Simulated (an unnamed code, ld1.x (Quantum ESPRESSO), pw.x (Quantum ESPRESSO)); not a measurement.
## zirconium: does the TM potential hold in the solid?

```json
{"Element": "Zr (Z = 40)", "Generator": "ld1.x (Quantum ESPRESSO) 7.5", "Type": "norm-conserving Troullier–Martins (Kleinman–Bylander form)", "Functional": "LDA (PW92)", "Relativity": "scalar-relativistic", "Frozen core": "[Kr]", "Valence charge": "4", "Reference configuration": "4d2 5s2 5p0", "Partial waves": "5p (bound, empty): rc 3.80 bohr; 4d (bound): rc 2.50 bohr; 5s (bound): rc 2.80 bohr", "Local potential": "the s channel", "Core correction": "none"}
```

Atomic tests: cutoffs needed: 25 Ry and 30 Ry (the cutoffs (Ry, on a coarse ladder) from which the occupation-weighted sum of valence levels, in a spherical-Bessel basis at the reference potential, stays within 10 and 1 mRy of its value at 400 Ry); ghost test: no extra level below or beside the all-electron valence levels (p, d, s, f tested) (spherical-Bessel basis up to 400 Ry, 20 bohr box); largest excitation error: +278 meV (all-electron minus pseudo) for 4d1 5s0 5p0, out of 7 test configurations.

Crystal test: sc Zr in pw.x 7.5, no spin, 12³ k-points, Fermi–Dirac smearing 0.01 Ry, cutoffs 40/160 Ry. The reference is all-electron LAPW (unnamed code) with the same functional, mesh and smearing; V0 and B0 come from Birch–Murnaghan fits to the pressures at five volumes. Errors are pseudo minus all-electron; Δ is the rms difference of the E(V) curves that follow from these fits, minima aligned, over ±6 % about the mean V0. Mesh and smearing are coarse, so the numbers serve the comparison and aren't converged zero-temperature values; the lattice is a test structure that the element need not adopt.

| V (Å³/atom) | P all-electron (GPa) | P pseudo (GPa) |
| --- | --- | --- |
| 21.818 | 3.91 | 4.23 |
| 22.392 | 1.66 | 2.10 |
| 22.966 | -0.34 | 0.19 |
| 23.540 | -2.13 | -1.55 |
| 24.114 | -3.72 | -3.11 |

All-electron: a0 = 2.838 Å (V0 = 22.86 Å³/atom), B0 = 76.9 GPa.

Pseudopotential: mean pressure error (GPa): +0.50; a0 (Å): 2.845; a0 error (%): +0.24; B0 error (%): -5.9; Δ (meV/atom): 2.6. The largest radius (3.80 bohr) exceeds half the bond length (2.69 bohr), so the spheres overlap, which is one possible source of error among others.

Task: At the middle volume, how do free energy and pressure move when the wave cutoff is lowered (ecutrho kept at four times it)?

Result:

```csv
cutoff (Ry),shift of F (meV/atom),shift of P (GPa)
18,+852.4,-21.12
24,+98.7,-4.51
32,+0.9,-0.07
```

The run at the middle volume (84 k-points, 10 iterations) took about 4.9 s on one core of a shared host (Neoverse-V2, 96 threads, 742 GiB, load 60).
